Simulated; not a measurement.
**Sr$_{4}$In$_{2}$Si$_{3}$: reading a single point**

```
Sr Si In
1.0
     0.00736    6.14974   -0.00306
     5.32937   -3.06847    0.00490
     1.99272    0.00649   -8.20039
Sr Si In
4 3 2
Direct
  0.50681 0.72083 0.61945
  0.79129 0.28593 0.85717
  0.51009 0.29565 0.35234
  0.21821 0.70588 0.14303
  0.98927 0.72336 0.51785
  0.71463 0.74003 0.99459
  0.99993 0.27517 0.49565
  0.14304 0.97251 0.76435
  0.84547 0.99883 0.25964
```

Level: revPBE, no spin polarisation; 420 eV; 4×4×3 (shifted by 0, 0, 0.5 steps) mesh; fermi-dirac occupations (width 0.1 eV); the program, fixed geometry.

(1) What does the stress say?

(2) Is it stable against the elements?

(3) Metal or insulator?

(4) Which atom feels the largest force, and which way?

Origin: a cell with a point defect, so it need not be a known compound. Caveats: the k mesh is coarse if the cell is a metal; forces of this functional can be a tenth off on these datasets.

Cost: 41 s on 2 threads of Arm Neoverse N1, on a shared host, peak memory 0.66 GiB (start from a saved density). The time holds forces, stress, DOS, ELF.

## Answers

(1) The pressure is 1.1 GPa (compression positive), so with the atoms held at these fractions the cell would first expand; the forces are large, so a full relaxation may end otherwise. The principal stresses -0.4, 1.4, 2.3 GPa differ, so its shape would change too.

(2) -0.25 eV an atom against the elements' usual phases (free molecules for gases, crystals otherwise, with no correction for O₂ or N₂), so it is bound against them; other compounds may still compete. Relaxing would lower it.

(3) It is a metal, with about 6 states/eV a cell as the mean within 0.25 eV of the Fermi level, mostly Si p (37 %) and In p (29 %).

(4) The largest is on Si5: 1.28 eV/Å, components (-0.73, 0.44, 0.95). It makes 155° with the line to a nearest neighbour, In8 at 2.73 Å, pointing away from it.
